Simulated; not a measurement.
## Stability checks on a candidate for Al5Ni2Pd3

It was reached by relaxing an invented guess, and it needn't be the stable form of this composition.

Computed with DFT PBE, scalar-relativistic, plane waves, PAW. Plane waves to 420 eV, a 12×12×4 mesh through Γ for the 10-atom cell and 0.10 eV Gaussian smearing; no spin polarisation.

```
Al Ni Pd
1.0
     2.98125    0.00000    0.00000
     0.00000    2.98125    0.00000
     0.00000    0.00000   15.28689
Al Ni Pd
5 2 3
Direct
  0.00000 0.00000 0.71190
  0.00000 0.00000 0.89417
  0.00000 0.00000 0.10583
  0.00000 0.00000 0.28810
  0.00000 0.00000 0.50000
  0.50000 0.50000 0.80351
  0.50000 0.50000 0.19649
  0.50000 0.50000 0.00000
  0.50000 0.50000 0.39464
  0.50000 0.50000 0.60536
```

The zero of energy is the elements' standard structures at the same level; no fitted shifts are applied.

Q: These tests were run: energy against the elements; phonons at Γ; elastic tensor. What do they show?

A:

```tsv
test	result
energy against the elements	−0.77 eV/atom
phonons at Γ	lowest optical mode 67 cm⁻¹
elastic tensor	least eigenvalue 47 GPa
```

It fails none of these tests. Whether a mixture of other phases lies lower isn't tested here. Phonons away from Γ weren't computed.

Trial moments died out on the coarse mesh, so the last step has no spin; another magnetic start might hold. The run for the phonons used a 12×12×4 k mesh and Fermi–Dirac smearing of 0.15 eV. The run for the elastic tensor used a 12×12×4 k mesh and Fermi–Dirac smearing of 0.15 eV.

Wall times, where recorded: PBE single point (10 atoms), 24 s; PBE cell relaxation (2 runs, 10 atoms), 78 s to 2.7 min each; PBE phonon run, 16 min; PBE elastic-constant run (10 atoms), 24 min. They ran on 4 threads of Intel Xeon at 2.5 GHz (Skylake/Cascade Lake). This isn't a like-for-like benchmark. The hosts were shared, so the times are rough. The program was a development build.
